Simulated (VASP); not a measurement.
# C₆₂N: constrained RPA: screened Coulomb integrals of the target levels

C₆₂N, defect, 63 atoms in the cell. PBE, constrained RPA for the effective Coulomb interaction; PAW potentials C_GW, N_GW (PBE set).

Empty bands asked for: 260; Cutoff of the response function (eV): 80; Charge (e): -1.

## Input

INCAR.step1:
```
SYSTEM = C62N
ENCUT = 420
PREC = Normal
ISMEAR = 0
SIGMA = 0.05
LASPH = .True.
EDIFF = 1E-5
NELECT = 254.0
GGA = PE
ISPIN = 2
MAGMOM = 63*0.05
LREAL = Auto
ALGO = Fast
IBRION = 2
NSW = 25
EDIFFG = -0.04
ISYM = 0
NELM = 80
LWAVE = .False.
LCHARG = .False.
```

INCAR.step2:
```
SYSTEM = C62N
ENCUT = 420
PREC = Accurate
ISMEAR = -1
SIGMA = 0.05
LASPH = .True.
EDIFF = 1E-7
NELECT = 254.0
GGA = PE
ALGO = Normal
NELM = 150
LWAVE = .True.
LCHARG = .False.
```

INCAR.step3, as INCAR.step2 but for:
```
- ALGO = Normal
- NELM = 150
+ ALGO = Exact
+ NELM = 1
+ NBANDS = 386
+ LOPTICS = .True.
```

INCAR.step4:
```
ENCUT    = 420            # plane-wave cutoff, eV
PREC     = Accurate       # precision mode
ISMEAR   = -1             # smearing method
SIGMA    = 0.05           # smearing width, eV
LASPH    = True           # aspherical terms in the spheres
NELECT   = 254.0        
GGA      = PE             # functional
ALGO     = CRPA           # electronic algorithm
NBANDS   = 392            # bands
ENCUTGW  = 80             # cutoff of the response function
PRECFOCK = Fast         
LOCALIZED_BASIS= BLOCH        
LWAVE    = False          # write WAVECAR
LCHARG   = False          # write CHGCAR
NCRPA_BANDS= 126 127 128  
NTARGET_STATES= 126 127 128   
```

INCAR.step5, as INCAR.step4 but for:
```
- NCRPA_BANDS = 126 127 128
```

INCAR.step6, as INCAR.step5 but for:
```
+ OMEGAMAX = 2
+ NCRPA_BANDS = 126 127 128
```

INCAR.step7, as INCAR.step6 but for:
```
- OMEGAMAX = 2
+ OMEGAMAX = 5
```

INCAR.step8 changes the same tag again: OMEGAMAX = 10.

KPOINTS:
```
k-points
0
Gamma
  1 1 1
```

POSCAR.step1:
```
C62N
1.0
    7.1400000000      0.0000000000      0.0000000000
    0.0000000000      7.1400000000      0.0000000000
    0.0000000000      0.0000000000      7.1400000000
C N
62 1
Direct
    0.0016477700      0.2509531000      0.2505358500
    0.1242106800      0.3730644700      0.3763298700
    0.2513535700     -0.0001970700      0.2507589400
    0.3760944600      0.1261641200      0.3762904500
    0.2493618800      0.2521218100     -0.0017459300
    0.3762069000      0.3756917800      0.1262235600
    0.0026316600      0.0020790600      0.4983961100
    0.1226349100      0.1261441000      0.6235784100
   -0.0000173700      0.2511760900      0.7476977600
    0.1220448500      0.3753631600      0.8750621700
    0.2496557400      0.0000539700      0.7487948000
    0.3728802600      0.1247665900      0.8736390600
    0.2476982100      0.2507082400      0.4999140100
    0.3755693700      0.3736144300      0.6240783500
   -0.0013992200      0.4987582000      0.0002736800
    0.1239034000      0.6254986900      0.1254758500
    0.0028363600      0.7480493200      0.2512435600
    0.1248746700      0.8749803500      0.3729693800
    0.2493554700      0.5010408900      0.2498844800
    0.3751135200      0.6245928300      0.3766170400
    0.2499699300      0.7469181900     -0.0009692900
    0.3722425800      0.8704461600      0.1242575400
    0.0018677300      0.5000659900      0.4983577800
    0.1236824900      0.6265834900      0.6252207700
    0.0000672300      0.7499251200      0.7500537800
    0.1261280200      0.8757739000      0.8753021100
    0.2485394000      0.5007158400      0.7490416700
    0.3765320000      0.6232198200      0.8748072500
    0.2499896900      0.7481447500      0.5024117200
    0.3770453900      0.8743507200      0.6260808400
    0.5005303600     -0.0036604500      0.0003507000
    0.6249140800      0.1251165500      0.1234917700
    0.4996227600      0.2497503400      0.2516640000
    0.6254683900      0.3749922200      0.3771414100
    0.7492223400     -0.0005454200      0.2474555300
    0.8771976300      0.1263506100      0.3762841000
    0.7509368300      0.2501542700      0.0003018100
    0.8746470500      0.3747148500      0.1250760600
    0.5021174100      0.0007782700      0.4999181200
    0.6241885300      0.1241106500      0.6272446800
    0.5007096500      0.2500946100      0.7495151500
    0.6234467000      0.3749063600      0.8762236100
    0.7494502300     -0.0003182700      0.7496904300
    0.8751534900      0.1227688900      0.8746703100
    0.7488033700      0.2512389100      0.4989207300
    0.8758081900      0.3771350700      0.6245607900
    0.4991574600      0.5002681100     -0.0000028400
    0.6236083800      0.6256455500      0.1278228500
    0.4996385000      0.7497158600      0.2485365100
    0.6254469000      0.8732535300      0.3734496800
    0.7517922500      0.4987318600      0.2515145100
    0.8771349600      0.6253632000      0.3757750600
    0.7527342500      0.7497244700     -0.0008305400
    0.8731047200      0.8750584100      0.1270716300
    0.5013439700      0.4986805400      0.4988020000
    0.6242938800      0.6254093400      0.6247124500
    0.5003003600      0.7504156000      0.7495815500
    0.6249437300      0.8752893500      0.8748824000
    0.7507052100      0.5026202700      0.7508290900
    0.8750781700      0.6226384900      0.8755433600
    0.7472735600      0.7480265600      0.5011969700
    0.8759891200      0.8747900000      0.6226050300
    0.1244799000      0.1240493900      0.1258919300
```

Commands (each step's output is kept before the next begins):
```
cat potpaw_PBE.64/C_GW/POTCAR potpaw_PBE.64/N_GW/POTCAR > POTCAR
cp INCAR.step1 INCAR
cp POSCAR.step1 POSCAR
mpirun -np 8 vasp_gam > vasp.out
cp CONTCAR POSCAR
rm WAVECAR CHG
cp INCAR.step2 INCAR
mpirun -np 8 vasp_std > vasp.out
cp INCAR.step3 INCAR
mpirun -np 8 vasp_std > vasp.out
cp INCAR.step4 INCAR
mpirun -np 8 vasp_std > vasp.out
rm WFULL*.tmp
cp INCAR.step5 INCAR
mpirun -np 8 vasp_std > vasp.out
rm WFULL*.tmp
cp INCAR.step6 INCAR
mpirun -np 8 vasp_std > vasp.out
rm WFULL*.tmp
cp INCAR.step7 INCAR
mpirun -np 8 vasp_std > vasp.out
rm WFULL*.tmp
cp INCAR.step8 INCAR
mpirun -np 8 vasp_std > vasp.out
```

## Result

- Smallest screened Coulomb mean in the table (eV): 1.13
- Largest (eV): 1.15

Screened Coulomb integrals of the target levels:

| Screening | Number of target states | Screened Coulomb mean (eV) | Screened exchange between states (eV) | Bare exchange between states (eV) |
|---|---|---|---|---|
| those among the target levels left out | 3 | 1.15 | 0.24 | 0.74 |
| nothing left out | 3 | 1.13 | 0.20 | 0.74 |

Target levels:

| Band | Energy (eV) | Occupation |
|---|---|---|
| 126 | 10.43 | 1.00 |
| 127 | 11.83 | 0.50 |
| 128 | 11.83 | 0.50 |

Limits: at Gamma alone the cell of 63 atoms responds, the targets' own transitions included, like a medium with a dielectric constant of 8.6, and the screened values are too low where the host's own constant is smaller; no larger cell was tried.

VASP 6.6.1 took 184 s on 8 cores (Intel Xeon 6975P-C (Granite Rapids)), a shared host.
